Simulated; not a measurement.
## LiBH₄ (P1) at 2 levels of theory

One geometry, relaxed with PBE; plane waves with PAW potentials, scalar-relativistic. No spin polarisation. Gaps are the least over mesh and band path; pressure is positive in compression.

Space group P1 (No. 1). a = 4.245 Å, b = 4.256 Å, c = 5.792 Å, α = 87.75°, β = 87.89°, γ = 89.24°
```json
{"atom": "Li", "site": "1a", "symmetry": "1", "x": "0.0241", "y": "0.9760", "z": "0.9997"}
{"atom": "Li", "site": "1a", "symmetry": "1", "x": "0.4441", "y": "0.5532", "z": "0.4996"}
{"atom": "B", "site": "1a", "symmetry": "1", "x": "0.9946", "y": "0.4920", "z": "0.7734"}
{"atom": "B", "site": "1a", "symmetry": "1", "x": "0.5106", "y": "0.0029", "z": "0.2267"}
{"atom": "H", "site": "1a", "symmetry": "1", "x": "0.0310", "y": "0.4750", "z": "0.9827"}
{"atom": "H", "site": "1a", "symmetry": "1", "x": "0.7223", "y": "0.8447", "z": "0.3131"}
{"atom": "H", "site": "1a", "symmetry": "1", "x": "0.0883", "y": "0.7472", "z": "0.6947"}
{"atom": "H", "site": "1a", "symmetry": "1", "x": "0.5505", "y": "0.2793", "z": "0.2629"}
{"atom": "H", "site": "1a", "symmetry": "1", "x": "0.7146", "y": "0.4627", "z": "0.7420"}
{"atom": "H", "site": "1a", "symmetry": "1", "x": "0.2536", "y": "0.9146", "z": "0.3064"}
{"atom": "H", "site": "1a", "symmetry": "1", "x": "0.1438", "y": "0.2785", "z": "0.6822"}
{"atom": "H", "site": "1a", "symmetry": "1", "x": "0.5226", "y": "0.9738", "z": "0.0166"}
```

```tsv
level	cutoff (eV)	k mesh	gap (eV)	pressure (GPa)
PBE	420	6×6×4	6.14	0.0
```

Q: What comes out on the same cell with r2SCAN?

A:
```
 level  cutoff (eV)  k mesh  gap (eV)  pressure (GPa)
r2SCAN          500   6×6×4      6.58            -1.0
```

The structure comes from a generated guess; another structure or a mixture of phases may lie lower.

Wall times with 12 atoms in the input, where recorded: PBE single point, 2 min; PBE cell relaxation, 2.1 min; r2SCAN single point, 4 min. They ran on one thread of Arm Neoverse V1. Launch command: `dft run input.yaml --threads 1 --pin off --max-ram 2560MiB --backend cpu --events-out ev --progress --plain --runs-dir out`. Each time covers all that its run computed. The hosts were shared, and the program was a development build.
